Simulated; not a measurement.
## TaBi (zincblende structure)

Computed with an electronic-structure code (plane waves, PAW, 420 eV cutoff): PBE, scalar-relativistic, no spin polarisation, 10×10×10 k-mesh, Gaussian smearing of 0.05 eV. The datasets are the program's generated set soft_2.

```yaml
crystal:
  lattice:
    - [0.00000, 3.23048, 3.23048]
    - [3.23048, 0.00000, 3.23048]
    - [3.23048, 3.23048, 0.00000]
  atoms:
    - { symbol: Ta, position: [0.00000, 0.00000, 0.00000] }
    - { symbol: Bi, position: [0.25000, 0.25000, 0.25000] }
```

This is a trial structure made by placing the elements on a prototype's sites, so it needn't be the stable form.

The geometry was relaxed with PBE and stays fixed; the gap of the first row includes a band path, the others are on their meshes. A negative pressure means that the level wants a smaller cell.

| level | k-mesh | gap (eV) | P (GPa) | rough cost (core-min) |
| --- | --- | --- | --- | --- |
| PBE | 10×10×10 | metal | 0.0 | – |

**Question.** And under r²SCAN (10×10×10, 500 eV): gap, pressure?

**Answer.** Gap zero (metallic), pressure -1.5 GPa; cost about 18 core-seconds.

**Question.** Give the gap and the pressure for PBEsol (10×10×10).

**Answer.** Gap zero (metallic), pressure -2.7 GPa; cost about 6 core-seconds.

**Question.** And under PBE with spin–orbit coupling (10×10×10): gap, pressure?

**Answer.** Gap zero (metallic), pressure 0.2 GPa; cost roughly 40 core-seconds.

**Question.** What do the gap and the pressure become under LDA (10×10×10)?

**Answer.** Gap zero (metallic), pressure -4.3 GPa; cost about 6 core-seconds.

**Why the levels differ.**

To first order a pressure P at this geometry moves the equilibrium volume by ΔV/V ≈ P/B0, with B0 = 62 GPa from PBE's equation of state: PBE with spin–orbit coupling 0.22/62.3 = +0.4 %, about 33.8 Å³/atom; r²SCAN −1.47/62.3 = −2.4 %, about 32.9 Å³/atom; PBEsol −2.70/62.3 = −4.3 %, about 32.2 Å³/atom; LDA −4.29/62.3 = −6.9 %, about 31.4 Å³/atom (from 33.71). These are estimates, not relaxations, and those over 6 % overshoot where the cell shrinks, since it stiffens.

The pressures rise from LDA over PBEsol to PBE. The gradient terms favour an uneven density and so weaken the binding; PBEsol's are smaller than PBE's, and LDA has none.

Pressures are a third of the stress tensor's trace; costs are rough, on shared cores (Arm Neoverse V2).
